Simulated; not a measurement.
# Structure optimisation: chromium, diamond

Theory: DFT, PBE, plane waves (420 eV) with PAW, scalar-relativistic.

k-point mesh 11×11×11, Fermi-Dirac smearing 0.05 eV, starting moments 1.50, -1.50 μB. Cell and atoms relax.

Starting structure:

```
Cr
1.0
     0.00000    2.52977    2.52977
     2.52977    0.00000    2.52977
     2.52977    2.52977    0.00000
Cr
2
Direct
  0.12500 0.12500 0.12500
  0.87500 0.87500 0.87500
```

Task: The pressure at the start is 11.3 GPa. By how much does the volume change?

Result: From 16.19 to 19.65 Å³ per atom, 21.4 %. The final cell has a = 5.397 Å.

Task: How much energy does the relaxation gain?

Result: 100.0 meV per atom.

Task: Which magnetic state does it end in?

Result: antiferromagnetic, largest moment 2.60 μB in the atomic sphere; moments 2.60, -2.60 μB.

Timing: the PBE relaxation behind this (2 atoms in its input) took 1.9 min (wall time) on one thread (processor not recorded). The program was a development build.
